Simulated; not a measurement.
**Migration: Mg started in the widest void in zincblende GaN, 65 atoms, charge +2**

Method: DFT, PBEsol, PAW, plane waves.

Command:

```sh
dft run in.yaml --threads 8 --pin off --max-ram 118750MiB --runs-dir r --events-out ev --progress --plain --backend cuda --devices 0, --max-vram 170GiB
```

The input less its lattice and atoms:

```yaml
crystal:
  symmetry: { detect: false }
kpoints:
  mp_grid: { grid: [1, 1, 1], shift: [0.25, 0.25, 0.25] }
hamiltonian:
  xc: pbesol
total_charge: 2
scf:
  occupations: { method: fermi_dirac, width: 0.01 }
neb:
  images: 5
  f_tol: 0.06
  max_iterations: 90
  relax_end_points: true
```

First end, relaxed:

```xyz
65
Lattice="8.9962 0.0000 0.0000 0.0000 8.9962 0.0000 0.0000 0.0000 8.9962" Properties=species:S:1:pos:R:3 pbc="T T T"
Ga    8.9958    8.9923    8.9934
Ga    8.9582    8.9546    4.4881
Ga    8.9580    4.4868    8.9559
Ga    0.0058    4.5011    4.5022
Ga    4.4904    8.9545    8.9557
Ga    4.5045    0.0025    4.5022
Ga    4.5043    4.5009    0.0039
Ga    4.6764    4.6735    4.6747
Ga    2.2430    2.2397    0.0038
Ga    2.0741    2.0712    4.6689
Ga    2.2546    6.7816    8.9561
Ga    2.2436    6.7383    4.5022
Ga    6.7850    2.2510    8.9560
Ga    6.7416    2.2402    4.5021
Ga    6.7478    6.7443    8.9946
Ga    6.7870    6.7835    4.4893
Ga    2.2429    0.0024    2.2406
Ga    2.2548    8.9551    6.7829
Ga    2.0741    4.6683    2.0728
Ga    2.2435    4.5010    6.7394
Ga    6.7854    8.9549    2.2525
Ga    6.7479    8.9935    6.7454
Ga    6.7414    4.5009    2.2412
Ga    6.7871    4.4882    6.7849
Ga    0.0058    2.2394    2.2406
Ga    8.9585    2.2511    6.7828
Ga    8.9584    6.7817    2.2523
Ga    0.0007    6.7444    6.7456
Ga    4.6716    2.0702    2.0719
Ga    4.5043    2.2401    6.7393
Ga    4.5045    6.7382    2.2413
Ga    4.4917    6.7836    6.7848
N     1.1236    1.1201    1.1213
N     1.0272    1.0236    5.7146
N     1.0270    5.7133    1.0247
N     1.1243    5.6200    5.6211
N     5.7171    1.0232    1.0246
N     5.6234    1.1208    5.6211
N     5.6234    5.6200    1.1220
N     5.7243    5.7207    5.7219
N     3.3734    3.3698    1.1827
N     3.3727    3.3693    5.5595
N     3.3734    7.8681    1.1292
N     3.3738    7.8683    5.6135
N     7.8715    3.3698    1.1292
N     7.8718    3.3702    5.6135
N     7.8716    7.8680    1.1113
N     7.8727    7.8691    5.6319
N     3.3733    1.1813    3.3708
N     3.3735    1.1281    7.8695
N     3.3729    5.5584    3.3707
N     3.3737    5.6123    7.8694
N     7.8718    1.1280    3.3713
N     7.8715    1.1102    7.8691
N     7.8717    5.6122    3.3713
N     7.8728    5.6308    7.8705
N     1.1848    3.3699    3.3710
N     1.1315    3.3699    7.8694
N     1.1315    7.8681    3.3711
N     1.1137    7.8681    7.8691
N     5.5619    3.3693    3.3705
N     5.6156    3.3702    7.8695
N     5.6157    7.8683    3.3714
N     5.6344    7.8692    7.8703
Mg    3.3769    3.3724    3.3734
```

The last end differs by the jump below and was relaxed too.

Atom 65 (Mg) jumps. The converged band:

```
image  path length (Å)  energy (eV)  x of the mover (Å)  y (Å)  z (Å)
    0             0.00        0.000               3.377  3.372  3.373
    1             0.34        0.144               3.506  3.502  3.247
    2             0.68        0.467               3.666  3.663  3.086
    3             1.02        0.651               3.845  3.842  2.906
    4             1.48        0.187               4.095  4.091  2.654
    5             1.93       -0.832               4.331  4.327  2.417
    6             2.39       -1.253               4.499  4.495  2.249
```

Highest image (3):

```xyz
65
Lattice="8.9962 0.0000 0.0000 0.0000 8.9962 0.0000 0.0000 0.0000 8.9962" Properties=species:S:1:pos:R:3 pbc="T T T"
Ga    8.9955    8.9920    8.9750
Ga    0.0123    0.0088    4.4951
Ga    8.9506    4.4875    8.9388
Ga    8.9794    4.5091    4.5218
Ga    4.4910    8.9471    8.9388
Ga    4.5126    8.9759    4.5218
Ga    4.4959    4.4924    8.9733
Ga    4.6227    4.6193    4.8692
Ga    2.2240    2.2205    8.9786
Ga    2.2376    2.2341    4.5061
Ga    2.2538    6.7886    8.9490
Ga    2.2239    6.7600    4.5210
Ga    6.7921    2.2503    8.9489
Ga    6.7634    2.2205    4.5210
Ga    6.7373    6.7338    0.0090
Ga    6.7948    6.7913    4.4902
Ga    2.2229    8.9754    2.2315
Ga    2.2483    0.0086    6.7327
Ga    1.8827    4.6147    2.1271
Ga    2.2238    4.5093    6.7619
Ga    6.8019    8.9473    2.2514
Ga    6.7657    8.9931    6.7455
Ga    6.7709    4.4931    2.2491
Ga    6.8037    4.4889    6.7933
Ga    8.9789    2.2194    2.2315
Ga    0.0121    2.2448    6.7327
Ga    8.9508    6.7984    2.2514
Ga    0.0004    6.7622    6.7455
Ga    4.6181    1.8792    2.1270
Ga    4.5128    2.2203    6.7619
Ga    4.4966    6.7674    2.2491
Ga    4.4924    6.8002    6.7934
N     1.1148    1.1113    1.1189
N     1.1414    1.1379    5.6023
N     1.0075    5.7322    1.0052
N     1.1157    5.6209    5.6293
N     5.7357    1.0040    1.0052
N     5.6244    1.1122    5.6293
N     5.6009    5.5974    1.1448
N     5.7442    5.7407    5.7418
N     3.3474    3.3439    1.1058
N     3.3851    3.3817    5.6243
N     3.3736    7.8732    1.1168
N     3.3733    7.8687    5.6234
N     7.8767    3.3701    1.1167
N     7.8722    3.3698    5.6234
N     7.8706    7.8671    1.0984
N     7.8981    7.8946    5.6182
N     3.3831    1.1139    3.3592
N     3.3728    1.1188    7.8677
N     3.3470    5.6383    3.3943
N     3.3740    5.6232    7.8650
N     7.8724    1.1186    3.3711
N     7.8967    1.1241    7.8440
N     7.8773    5.6241    3.3715
N     7.8717    5.6438    7.8716
N     1.1173    3.3796    3.3593
N     1.1223    3.3693    7.8677
N     1.1221    7.8689    3.3711
N     1.1276    7.8932    7.8440
N     5.6418    3.3435    3.3943
N     5.6267    3.3705    7.8649
N     5.6276    7.8738    3.3715
N     5.6473    7.8682    7.8716
Mg    3.8452    3.8416    2.9058
```

(1) What are the barriers forward and back?

Time: 23 s of wall time on one NVIDIA GB200 with 8 processor threads, on a host shared with other runs; peak host memory 2.4 GiB.

## Answers

(1) 0.651 eV forward and 1.903 eV back, at the single k point (¼, ¼, ¼) without its symmetry partners and without charge corrections. The two differ because the ends are different sites or relaxed into different distortions; from the lower end the barrier is the larger one. The one k point singles out an axis, so the ends can be distorted along it and jumps that symmetry makes equal can differ. The highest image climbed; that it is a first-order saddle isn't proved.
